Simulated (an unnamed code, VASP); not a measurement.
Two plane-wave programs on WS2

Contents of INCAR:

```
SYSTEM = WS2
  PREC = Accurate
  ENCUT = 600
  EDIFF = 1E-7
  ISMEAR = 0
  SIGMA = 0.1
  LREAL = .False.
  LASPH = .True.
  NELM = 60
  ALGO = Fast
  ISIF = 3
  LWAVE = .False.
  LCHARG = .False.
  GGA = PE
  IBRION = 2
  NSW = 90
  EDIFFG = -0.04
```

Contents of KPOINTS:

```
regular mesh
0
Gamma
  6 6 2
  0 0 0
```

File POSCAR:

```
WS2
1.0
    3.4062151400      0.0000000000      0.0000000000
    0.0000000000      3.4062151400      0.0000000000
    0.0000000000      0.0000000000     10.7572837200
W S
1 2
Direct
    0.5000000000      0.5000000000      0.5000000000
    0.5000000000      0.5000000000      0.9155235500
    0.5000000000      0.5000000000      0.0844764500
```

Input for the unnamed code:

```yaml
crystal:
  lattice:
    - [3.40621514, 0.0, 0.0]
    - [0.0, 3.40621514, 0.0]
    - [0.0, 0.0, 10.75728372]
  atoms:
    - { symbol: W, position: [0.5, 0.5, 0.5] }
    - { symbol: S, position: [0.5, 0.5, 0.91552355] }
    - { symbol: S, position: [0.5, 0.5, 0.08447645] }
basis:
  ecutwfc: 420
kpoints:
  mp_grid: { grid: [6, 6, 2] }
hamiltonian:
  xc: pbe
scf:
  occupations: { method: gaussian, width: 0.1 }
  lower_state_search: "off"
output:
  forces: true
  stress: true
  eigenvalues: true
relax:
  adjacent_minimum: "off"
  f_tol: 0.04
  max_steps: 70
  cell: { stress_tol: 0.4 }
```

Alike in both runs: task relaxation of cell and atoms; functional PBE; k mesh 6 × 6 × 2; occupations gaussian, width 0.1 eV; no spin polarisation.

|  | VASP | unnamed code |
| --- | --- | --- |
| version | VASP 6.6.1 | unnamed code |
| potentials or method | VASP PAW PBE potentials, release 64 (W_sv, S) | scalar-relativistic, plane waves, PAW |
| plane-wave cutoff (eV) | 600 | 420 |
| valence electrons in the cell | 26 | 26 |

```csv
,VASP,unnamed code,unnamed code less VASP
"gap on the k mesh at the Fermi level, each at its own relaxed structure (eV)",none,none,-
relaxed volume (Å³/atom),20.39,20.84,+0.454
relaxed cell length with the largest relative difference (Å),9.027,9.237,+0.2094
energy change over the relaxation (meV/atom),-2042,-2074,-32.2
```

A gap of «none» marks a metal or a gap that the smearing closes.

Caveats: the volume moved by over 15 %; this functional lacks dispersion, which binds the layers, so the pressure and a relaxed spacing across them are unreliable. The runs have no spin-orbit coupling, so splittings on W are missing.

Cost of the runs:

|  | unnamed code | VASP |
| --- | --- | --- |
| wall time | 64 s | not given |
| run on | 1 thread | 1 core |
| processor | Arm Neoverse V1 | AMD EPYC 9R45 (Zen 5) |
| launch command | `dft run input.yaml --threads 1 --pin off --max-ram 2048MiB --backend cpu --events-out ev --progress --plain --runs-dir out` | `mpirun -np 1 vasp_std > vasp.out` |

Each time is that of a single run on a host shared with other jobs, which can slow it. The unnamed code's time covers its whole relaxation, of 23 steps. The unnamed code was a development build.
